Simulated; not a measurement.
Ta started on a Sr site in rocksalt SrO, 64 atoms, charge +2

All numbers come from an electronic-structure code (PAW, plane waves, no spin–orbit coupling) at the single k point (¼, ¼, ¼) without its symmetry partners. The atoms were relaxed with PBEsol in a fixed cell; other functionals are single points on those atoms unless said otherwise. The valence top and gap of the host come from its small cell on a dense mesh, with the band extrema sought between the mesh points, lined up by the mean potential, PBEsol gap 3.20 eV, HSE06 gap 4.79 eV. The charge correction uses an assumed dielectric constant of 14.5.

Relaxed structure:

```cif
data_structure
_symmetry_space_group_name_H-M 'P 1'
_symmetry_Int_Tables_number 1
_cell_length_a 10.2455
_cell_length_b 10.2455
_cell_length_c 10.2455
_cell_angle_alpha 90.000
_cell_angle_beta 90.000
_cell_angle_gamma 90.000
_cell_volume 1075.47
loop_
_atom_site_label
_atom_site_type_symbol
_atom_site_fract_x
_atom_site_fract_y
_atom_site_fract_z
_atom_site_occupancy
O1 O 0.25268 0.00011 0.99972 1
O2 O 0.25741 0.00003 0.49974 1
O3 O 0.25517 0.50009 0.99926 1
O4 O 0.29525 0.49978 0.49932 1
O5 O 0.74813 0.00024 0.99973 1
O6 O 0.74315 0.00024 0.49978 1
O7 O 0.74559 0.50026 0.00023 1
O8 O 0.70513 0.50021 0.50010 1
O9 O 0.00034 0.25125 0.99964 1
O10 O 0.00035 0.25649 0.49960 1
O11 O 0.00043 0.74920 0.99976 1
O12 O 0.00043 0.74406 0.49991 1
O13 O 0.50035 0.25647 0.99966 1
O14 O 0.50012 0.30057 0.49932 1
O15 O 0.50054 0.74394 0.99975 1
O16 O 0.50036 0.69902 0.49970 1
O17 O 0.00038 0.00007 0.25197 1
O18 O 0.00044 0.00035 0.74738 1
O19 O 0.99993 0.50009 0.25451 1
O20 O 0.00091 0.50030 0.74497 1
O21 O 0.50041 0.00001 0.25682 1
O22 O 0.50039 0.00023 0.74266 1
O23 O 0.49999 0.49976 0.29421 1
O24 O 0.50072 0.50029 0.70397 1
O25 O 0.25274 0.25204 0.25206 1
O26 O 0.25305 0.25181 0.74738 1
O27 O 0.25293 0.74854 0.25221 1
O28 O 0.25282 0.74846 0.74718 1
O29 O 0.74805 0.25179 0.25237 1
O30 O 0.74778 0.25186 0.74725 1
O31 O 0.74778 0.74852 0.25223 1
O32 O 0.74797 0.74818 0.74730 1
Sr1 Sr 0.00038 0.00016 0.99974 1
Sr2 Sr 0.00036 0.00014 0.49979 1
Sr3 Sr 0.00036 0.50017 0.99983 1
Sr4 Sr 0.00141 0.50021 0.49975 1
Sr5 Sr 0.50045 0.00013 0.99973 1
Sr6 Sr 0.50051 0.00155 0.49978 1
Sr7 Sr 0.50042 0.50025 0.00102 1
Sr8 Sr 0.24907 0.25042 0.99975 1
Sr9 Sr 0.24967 0.25120 0.49982 1
Sr10 Sr 0.24914 0.74981 0.99966 1
Sr11 Sr 0.24976 0.74937 0.49967 1
Sr12 Sr 0.75162 0.25055 0.99983 1
Sr13 Sr 0.75135 0.25143 0.49975 1
Sr14 Sr 0.75165 0.74988 0.99970 1
Sr15 Sr 0.75099 0.74900 0.49967 1
Sr16 Sr 0.24928 0.00030 0.24868 1
Sr17 Sr 0.24933 0.00011 0.75078 1
Sr18 Sr 0.25153 0.50026 0.25084 1
Sr19 Sr 0.25155 0.50019 0.74883 1
Sr20 Sr 0.75144 0.00019 0.24865 1
Sr21 Sr 0.75143 0.00009 0.75077 1
Sr22 Sr 0.74937 0.50019 0.25102 1
Sr23 Sr 0.74920 0.50007 0.74857 1
Sr24 Sr 0.00043 0.25039 0.24839 1
Sr25 Sr 0.00047 0.25056 0.75099 1
Sr26 Sr 0.00035 0.74981 0.24850 1
Sr27 Sr 0.00041 0.74990 0.75102 1
Sr28 Sr 0.50039 0.25124 0.24900 1
Sr29 Sr 0.50043 0.25134 0.75074 1
Sr30 Sr 0.50039 0.74935 0.24906 1
Sr31 Sr 0.50040 0.74905 0.75032 1
Ta1 Ta 0.50025 0.50007 0.49963 1
```

Chemical potentials μ are those of reference phases of the elements at zero temperature by the same functional (the usual solids, diamond for C, grey Sn, and the molecules H2, N2, O2, F2, Cl2, Br2 and S8).

| functional | E(defect) − E(host) − Σ nμ + q·E_VBM (eV) | monopole (eV) | alignment (eV) | formation energy at E_F = VBM (eV) | moment (μB) | wall time, shared host |
| --- | --- | --- | --- | --- | --- | --- |
| PBEsol | -2.58 | 0.55 | 0.33 | -1.70 | 1.0 | 22 s on NVIDIA GB300 (relaxation) |
| HSE06 | -4.61 | 0.55 | 0.26 | -3.80 | 1.0 | 54 s on NVIDIA GB300 |

(1) How does the monopole term follow by hand for this cubic cell?

HSE06 one-electron levels near the gap (the ten most localised at most), from the host's valence top, not corrected for the charge's images:

```tsv
level (eV)	spin	filling	atoms sharing it	element of the atom with most weight
-0.28	down	1.00	13.6	O
-0.28	up	1.00	13.7	O
-0.27	up	1.00	14.6	O
-0.27	down	1.00	14.6	O
-0.26	up	1.00	15.6	O
-0.23	down	1.00	12.4	O
-0.23	up	1.00	12.5	O
-0.22	up	1.00	12.4	O
-0.22	down	1.00	12.4	O
4.56	up	1.00	6.2	Ta
```

The charge may sit partly in a band of the host, at the cell's one k point and not at the band edge; then the formation energy is too high and the charge correction doesn't apply as it stands.

All elements are taken at their own reference at once; growth conditions shift these energies, within the limits that competing phases set.

One k point and a cell of this size can leave errors of several tenths of an eV in such numbers.

Results:

(1) q²·α·e²/(4πε₀)/(2εL) with the Madelung constant α = 2.837 and e²/4πε₀ = 14.40 eV·Å: 4 × 2.837 × 14.40 / (2 × 14.5 × 10.245) = 0.55 eV.
